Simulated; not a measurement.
Single point with PBE, with U_eff = 4.87 eV on V d (all-electron-ortho-atomic projectors), collinear spin. Cutoff 420 eV, PAW datasets, 6×6×6 Γ-centred k mesh, fermi-dirac filling (width 0.0712 eV).

Computed maps in the lattice plane spanned by b (left to right, 4.11 Å, 12 points from zero) and c (bottom to top, 4.11 Å, 12 points from zero), 90° apart, at height 0.000 along a. The fields are smooth PAW ones with compensation charges, not the true ones near nuclei.

Valence density. Digits on a logarithmic scale: 0 up to 0.03 e/Å³, each further digit a factor of 1.6, 9 from 1.3 e/Å³ up:
```
998689998699
986568886569
765445554456
986433333468
998532123589
998531113589
998532123589
986433333468
765445554456
996568886568
999689998689
999799999799
```

Spin density. Ten even steps from '0' (-0.08 e/Å³) to '9' (2.65 e/Å³):
```
530000000013
000000000001
000000000000
000000000000
000000000000
000000000000
000000000000
000000000000
000000000000
010000000000
531000000003
950000000005
```

Task: The cell is LaVO$_{3}$. Which atoms lie within 0.2 Å of this plane, and where (fractions of b and c)?

Result: V at (0.00, 0.00), O at (0.50, 0.00), O at (0.00, 0.50). The whole cell:
```
V O La
1.0
     4.10679    0.00000    0.00000
     0.00000    4.10679    0.00000
     0.00000    0.00000    4.10679
V O La
1 3 1
Cartesian
  0.0000 0.0000 0.0000
  2.0534 0.0000 0.0000
  0.0000 2.0534 0.0000
  0.0000 0.0000 2.0534
  2.0534 2.0534 2.0534
```

Magnetic state (reached from a saved solution, and it need not be the lowest): V1 up.

Origin: a known structure type with other elements, at an estimated volume, so it need not be a known compound. Caveats: atoms or cell far from equilibrium.

Cost: the run behind this (5 atoms in its input) took 2.1 min of wall time on one thread (processor not recorded). Launch command: `dft run input.yaml --threads 1 --pin off --max-ram 2560MiB --backend cpu --events-out ev --progress --plain --runs-dir out`. The program was a development build.
